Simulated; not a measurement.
## Forms of Zn2CdO3: one energy to predict

Computed with DFT PBE, scalar-relativistic, plane waves, PAW. Settings: cutoff 420 eV, Γ-centred meshes spaced at most about 0.3 Å⁻¹, and about 0.25 Å⁻¹ or finer for metals (2π included), Gaussian smearing. No spin polarisation.

These are static total energies at zero pressure. Rows are sorted by volume; energies count from the lowest form computed. Coordination counts O atoms around Cd and Zn (those within 1.25 times the shortest such distance or 1.15 times the sum of covalent radii, 1.27 where that leaves under three; a plus sign parts nearer from farther groups).

| row | form | source | atoms | coordination | V (Å³/atom) | gap on mesh (eV) | ΔE (meV/atom) |
| --- | --- | --- | --- | --- | --- | --- | --- |
| 1 | P-3m1 | invented | 6 | Zn 6, Cd 6 | 11.2 | 0.13 | 106 |
| 2 | I4/mmm | invented | 6 | Zn 1+5, Cd 6 | 11.4 | 0 | 142 |
| 3 | I-4m2 | invented | 6 | Zn 4, Cd 4 | 13.7 | 0.16 | 0 |
| 4 | P3m1 | invented | 6 | Zn 4, Cd 4 | 13.7 | 0.11 | 21 |
| 5 | P6_3mc | invented | 12 | Zn 4, Cd 4 | 13.7 | 0.16 | ? |

The cell of row 5:

```xyz
12
Lattice="3.3744 0.0000 0.0000 -1.6872 2.9223 0.0000 0.0000 0.0000 16.7059" Properties=species:S:1:pos:R:3 pbc="T T T"
Zn    0.0000    1.9482   16.6264
Zn    0.0000    1.9482    5.6832
Zn    1.6872    0.9741    8.2735
Zn    1.6872    0.9741   14.0361
Cd    0.0000    1.9482   11.1993
Cd    1.6872    0.9741    2.8464
O     0.0000    1.9482    1.8903
O     0.0000    1.9482    7.6713
O     0.0000    1.9482   13.4305
O     1.6872    0.9741    5.0776
O     1.6872    0.9741   10.2432
O     1.6872    0.9741   16.0242
```

Problem. How far above the lowest form does the open row lie?

Solution. 14 meV/atom, which puts it above row 3 and below row 4. Counting O atoms around Cd and Zn, row 5 and the lowest form (row 3) both have Zn 4, Cd 4.

An observed structure of this formula, if there is one, may be missing.

Kohn–Sham gaps at this level usually fall short of measured ones. The zero gap of I4/mmm may come from the functional, which often closes small gaps. Cells relaxed within their symmetry can be saddle points. Some structure types and database cells were kept out of the candidates from the start, so a known form may be missing.
